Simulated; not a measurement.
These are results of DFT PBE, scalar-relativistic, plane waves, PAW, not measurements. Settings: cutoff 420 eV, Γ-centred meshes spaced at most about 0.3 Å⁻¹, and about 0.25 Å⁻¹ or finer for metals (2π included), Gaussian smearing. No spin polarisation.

These are static total energies at zero pressure.

Compare these two cells of Sr2Br, each relaxed at this level.

A. Space group Pmmn (No. 59), orthorhombic, a = 4.093 Å, b = 7.697 Å, c = 8.162 Å. Sr is surrounded by 3 Br at 3.31–3.47 Å and 6 Sr at 3.84–4.09 Å; Br is surrounded by 6 Sr at 3.31–3.47 Å.

B. Space group P4/mmm (No. 123), tetragonal, a = 5.766 Å, c = 3.998 Å. Sr has 4 Br at 3.51 Å and 6 Sr at 4.00–4.08 Å; Br is surrounded by 8 Sr at 3.51 Å and 2 Br at 4.00 Å.

Question: Which would you expect to be lower, and how large is the difference?

Answer: A is lower, by 218 meV/atom. A has space group Pmmn (No. 59), 42.8 Å³/atom and no gap on its mesh; B has space group P4/mmm (No. 123), 44.3 Å³/atom and no gap. Counting Br atoms around Sr (those within 1.25 times the shortest such distance or 1.15 times the sum of covalent radii), A has Sr 3 and B has Sr 4. The denser one is the lower, and pressure would at first widen the difference. Both come from invented guesses.

In P4/mmm an odd number of electrons in the primitive cell allows no gap without spin; a larger cell or a magnetic state could open one. A magnetic state wasn't ruled out in cells without spin, among them Pmmn, P4/mmm. Cells relaxed within their symmetry can be saddle points.
